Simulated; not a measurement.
All numbers below come from an electronic-structure code, DFT PBE, scalar-relativistic, plane waves, PAW. Cutoff 420 eV, Γ-centred meshes of about 0.25 Å⁻¹ or finer for metals and 0.3 Å⁻¹ for insulators (2π included), Gaussian smearing. No spin polarisation.

All energies are static (0 K, no zero-point motion).

Two relaxed structures of Sn2Ge3:

A. Space group P6_3/mmc (No. 194), hexagonal, a = 4.006 Å, c = 17.778 Å. Around Sn lie 3 Ge at 2.90 Å, 3 Ge at 3.11 Å, 1 Ge at 3.33 Å and 1 Sn at 3.48 Å; around Ge on a site of symmetry 3m lie 3 Ge at 2.63 Å, 3 Sn at 3.11 Å and 1 Sn at 3.33 Å; around Ge on a site of symmetry -6m2 lie 6 Sn at 2.90 Å.

B. Space group I4_1/amd (No. 141), tetragonal, a = 5.480 Å, c = 15.259 Å. Around Sn lie 6 Ge at 2.84–3.08 Å and 2 Ge at 3.56 Å; Ge on a site of symmetry 2mm has 2 Ge at 2.84 Å, 3 Sn at 2.86–3.00 Å, 1 Ge at 3.09 Å, 2 Ge at 3.56 Å and 2 Sn at 3.56 Å; Ge on a site of symmetry -4m2 has 4 Sn at 2.84 Å, 2 Sn at 3.08 Å and 4 Ge at 3.56 Å.

**Question.** Which would you expect to be lower, and how large is the difference?

**Answer.** B is lower, by 24 meV/atom. A has space group P6_3/mmc (No. 194), 24.7 Å³/atom and no gap on its mesh; B has space group I4_1/amd (No. 141), 22.9 Å³/atom and no gap. Counting Ge atoms around Sn (those within 1.25 times the shortest such distance or 1.15 times the sum of covalent radii), A has Sn 7 and B has Sn 6. The denser one is the lower, and pressure would at first widen the difference. Even the lower one lies +0.18 eV/atom against the reference forms of the elements (uncorrected), so neither is stable at this level. Both come from trial cells of a structure search, whose lowest cell (tetradymite type, R-3m, 23.7 Å³/atom) lies 22 meV/atom below the lower of the two.

The k mesh leaves some 4 meV/atom of noise in the energy of each metallic cell. Cells relaxed within their symmetry can be saddle points. Some structure types and database cells were kept out of the candidates from the start, so a known form may be missing.

Run times: 3 of the runs behind this (PBE cell relaxation; inputs of 5 to 10 atoms) took 3.1 to 5.1 min of wall time each, on one thread of Intel Xeon 6975P-C (Granite Rapids). Launch command: `dft run input.yaml --threads 1 --pin off --max-ram 2560MiB --backend cpu --events-out ev --progress --plain --runs-dir out`. The hosts were shared, and the program was a development build.
